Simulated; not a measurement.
**Two states of EuCl2**

```
Eu Cl
1.0
     3.46156    3.46156    0.00000
    -3.46156    3.46156    0.00000
     0.00000    0.00000    6.92312
Eu Cl
2 4
Direct
  0.00000 0.00000 0.00000
  0.50000 0.50000 0.50000
  0.50000 0.00000 0.25000
  0.00000 0.50000 0.75000
  0.50000 0.00000 0.75000
  0.00000 0.50000 0.25000
```

The numbers come from plane-wave PAW DFT: r2SCAN, 500 eV, 5×5×4 Γ-centred k points, gaussian occupations (width 0.0275 eV). Nothing was relaxed.

State A: Eu1 up, Eu2 down (collinear spin). State B: Eu1 up, Eu2 up (collinear spin).

Compare the two self-consistent states.

They are level within 1 meV an atom.

| state | free energy (meV/atom) | largest moment in a small sphere (μB) | net moment (μB/cell) | gap on mesh (eV) | pressure (GPa) | largest force (eV/Å) |
| --- | --- | --- | --- | --- | --- | --- |
| A | 0.7 | 6.90 | 0.00 | 1.56 | 0.4 | 0.00 |
| B | 0.0 | 6.90 | 14.00 | 1.40 | 0.4 | 0.00 |

Origin: a known structure type with other elements, at an estimated volume, so it need not be a known compound. Caveats: f shells without a U or exact exchange are poorly placed; an odd or shifted mesh can miss the band edges, so this level's true gap may be smaller.

Of two timed runs behind this (inputs of 6 atoms), the shorter took 1.9 min of wall time and the longer 2.5 min, on one thread (processor not recorded). Launch command: `dft run input.yaml --threads 1 --pin off --max-ram 2560MiB --backend cpu --events-out ev --progress --plain --runs-dir out`. The program was a development build.
